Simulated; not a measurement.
Theory: DFT PBE, scalar-relativistic, plane waves, PAW. Settings: cutoff 420 eV, Γ-centred meshes spaced at most about 0.3 Å⁻¹, and about 0.25 Å⁻¹ or finer for metals (2π included), Gaussian smearing. No spin polarisation.

All energies are static (0 K, no zero-point motion).

Task: Order these relaxed structures of Si3Sn4 by energy, lowest first, with the energy over the lowest of them.
A.

```cif
data_structure
_symmetry_space_group_name_H-M 'Cmmm'
_symmetry_Int_Tables_number 65
_cell_length_a 7.8345
_cell_length_b 11.3335
_cell_length_c 3.9642
_cell_angle_alpha 90.000
_cell_angle_beta 90.000
_cell_angle_gamma 90.000
_cell_volume 351.99
loop_
_atom_site_label
_atom_site_type_symbol
_atom_site_symmetry_multiplicity
_atom_site_Wyckoff_symbol
_atom_site_fract_x
_atom_site_fract_y
_atom_site_fract_z
_atom_site_occupancy
Si1 Si 4 f 0.25000 0.75000 0.50000 1
Si2 Si 2 a 0.00000 0.00000 0.00000 1
Sn1 Sn 4 h 0.25169 0.00000 0.50000 1
Sn2 Sn 4 i 0.50000 0.74106 0.00000 1
```

B.

```cif
data_structure
_symmetry_space_group_name_H-M 'C2'
_symmetry_Int_Tables_number 5
_cell_length_a 6.9747
_cell_length_b 4.1987
_cell_length_c 12.2807
_cell_angle_alpha 90.000
_cell_angle_beta 91.699
_cell_angle_gamma 90.000
_cell_volume 359.48
loop_
_atom_site_label
_atom_site_type_symbol
_atom_site_symmetry_multiplicity
_atom_site_Wyckoff_symbol
_atom_site_fract_x
_atom_site_fract_y
_atom_site_fract_z
_atom_site_occupancy
Si1 Si 4 c 0.35919 0.65484 0.21425 1
Si2 Si 2 b 0.50000 0.26424 0.50000 1
Sn1 Sn 4 c 0.65270 0.79074 0.37630 1
Sn2 Sn 4 c 0.48882 0.16309 0.88145 1
```

Result: B (0 meV/atom), A (52 meV/atom). Forms: B C2; A Cmmm. Counting Si atoms around Sn (those within 1.25 times the shortest such distance or 1.15 times the sum of covalent radii; a slash parts the counts of unlike sites): B has Sn 3/5; A has Sn 4/5. Origin: A, invented; B, invented, then shaken at random and relaxed again. Even the lowest of the cells shown lies +0.28 eV/atom against the elements.

Cells relaxed within their symmetry can be saddle points. Some candidate types were left out of the draw beforehand, so a known form may be missing.
